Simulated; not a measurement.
A crystal relaxed with r2SCAN has space group Cmmm (No. 65) and a = 7.237 Å, b = 10.175 Å, c = 3.574 Å.

```csv
atom,site,x,y,z
Xx,2a,0.0000,0.0000,0.0000
O,4j,0.5000,0.1262,0.5000
O,4j,0.5000,0.3764,0.5000
Zr,4f,0.2500,0.7500,0.5000
O,8p,0.7517,0.8757,0.0000
Zr,2b,0.5000,0.0000,0.0000
```

r2SCAN gives a direct gap of 2.75 eV at T. With HSE06 the gap is 3.71 eV and direct, at T. The PBE gap is direct at T: 2.25 eV. Meshes: r2SCAN 4×4×8, HSE06 4×4×4, PBE 4×4×8. r2SCAN's ε∞ is 5.2, 5.3 and 5.3 along x, y and z.

**Question.** Which element is Xx?
A. Ti
B. C
C. Ge
D. Sn

**Answer.** D. Xx is Sn: a 12-atom cell of Zr3SnO8 built on the cubic fluorite structure (relaxed group Cmmm). Sn is surrounded by 8 O at 2.19–2.20 Å; O is surrounded by 4 Zr at 2.20 Å; O is surrounded by 2 Sn at 2.19 Å and 2 Zr at 2.22 Å; Zr is surrounded by 8 O at 2.20–2.22 Å; O is surrounded by 1 Sn at 2.20 Å and 3 Zr at 2.20–2.22 Å.

All values are calculated for a non-magnetic cell, which may be hypothetical.

Spin-orbit coupling is left out, which matters wherever the heavy atoms make up the band edges.

The meshes of the hybrids are coarse, so their gaps aren't converged to the digits shown.

For a response run the program warns that the ground state's bands aren't all converged, so ε∞ carries an extra error.

Run times: 7 timed runs behind this (inputs of 12 atoms) needed 14 to 99 s of wall time each (median 17 s), on one NVIDIA H100 GPU, with 2 threads of AMD EPYC 7R13 (Zen 3). For example: r2SCAN single point, 14 s; r2SCAN relaxation, 14 s; PBE relaxation, 17 s; HSE06 single point, 99 s. The times give a sense of scale, and aren't a controlled comparison. The hosts were shared, and the program was a development build.
